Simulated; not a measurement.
Method: DFT PBE, scalar-relativistic, plane waves, PAW. Cutoff 420 eV, Γ-centred meshes of about 0.25 Å⁻¹ or finer for metals and 0.3 Å⁻¹ for insulators (2π included), Gaussian smearing. No spin polarisation.

Temperature and zero-point effects are left out.

Two relaxed structures of Mo2W3:

A.

```yaml
crystal:
  lattice:
    - [-1.58659, 1.58659, 7.94455]
    - [1.58659, -1.58659, 7.94455]
    - [1.58659, 1.58659, -7.94455]
  atoms:
    - { symbol: Mo, position: [0.20030, 0.20030, 0.00000] }
    - { symbol: Mo, position: [0.79970, 0.79970, 0.00000] }
    - { symbol: W, position: [0.00000, 0.00000, 0.00000] }
    - { symbol: W, position: [0.39937, 0.39937, 0.00000] }
    - { symbol: W, position: [0.60063, 0.60063, 0.00000] }
```

B.

```yaml
crystal:
  lattice:
    - [2.24465, 1.29595, 4.58078]
    - [-2.24465, 1.29595, 4.58078]
    - [0.00000, -2.59190, 4.58078]
  atoms:
    - { symbol: Mo, position: [0.60003, 0.60003, 0.60003] }
    - { symbol: Mo, position: [0.39997, 0.39997, 0.39997] }
    - { symbol: W, position: [0.20016, 0.20016, 0.20016] }
    - { symbol: W, position: [0.00000, 0.00000, 0.00000] }
    - { symbol: W, position: [0.79984, 0.79984, 0.79984] }
```

Question: Which arrangement of the elements on these sites is preferred, and by what margin?

Answer: They are level within the accuracy (4 meV/atom apart, with B the lower in these runs). The two share one framework of sites and differ in which element sits where. A has Mo and W ordered on bcc sites, space group I4/mmm (No. 139), 16.0 Å³/atom and no gap on its mesh; B has Mo and W ordered on bcc sites, space group R-3m (No. 166), 16.0 Å³/atom and no gap. Counting all near atoms (those within 1.25 times the shortest distance at each site; a plus sign parts nearer from farther groups), A and B both have Mo 8+6, W 8+6. In A, around Mo lie 4 Mo at 2.74 Å, 4 W at 2.75 Å, 2 W at 3.16–3.18 Å and 4 Mo at 3.17 Å; W on a site of symmetry 4/mmm is surrounded by 8 W at 2.76 Å, 4 W at 3.17 Å and 2 Mo at 3.18 Å; W on a site of symmetry 4mm is surrounded by 4 Mo at 2.75 Å, 4 W at 2.76 Å, 1 Mo at 3.16 Å and 5 W at 3.17–3.20 Å. In B, around Mo lie 7 W at 2.75 Å, 1 Mo at 2.75 Å, 3 Mo at 3.17 Å and 3 W at 3.18 Å; W on a site of symmetry 3m is surrounded by 4 Mo at 2.75 Å, 4 W at 2.75 Å, 3 W at 3.17 Å and 3 Mo at 3.18 Å; around W on a site of symmetry -3m lie 6 Mo at 2.75 Å, 2 W at 2.75 Å and 6 W at 3.17 Å. Both come from trial cells of a structure search.

The k mesh leaves some 4 meV/atom of noise in the energy of each metallic cell. Spin–orbit coupling, which can matter for W, is left out. Trial moments fell under 0.15 μB along the way in I4/mmm and R-3m; another start might hold them. Cells relaxed within their symmetry can be saddle points.

Wall time of the runs with 5 atoms in the input, where recorded: PBE single point (2 runs), 40 to 63 s each; PBE cell relaxation (2 runs), 4.4 to 5.6 min each. They ran on one thread of Intel Xeon at 2.5 GHz (Skylake/Cascade Lake). Launch command: `dft run input.yaml --threads 1 --pin off --max-ram 2560MiB --backend cpu --events-out ev --progress --plain --runs-dir out`. Each time covers all that its run computed. The hosts were shared, so the times are rough. The program was a development build.
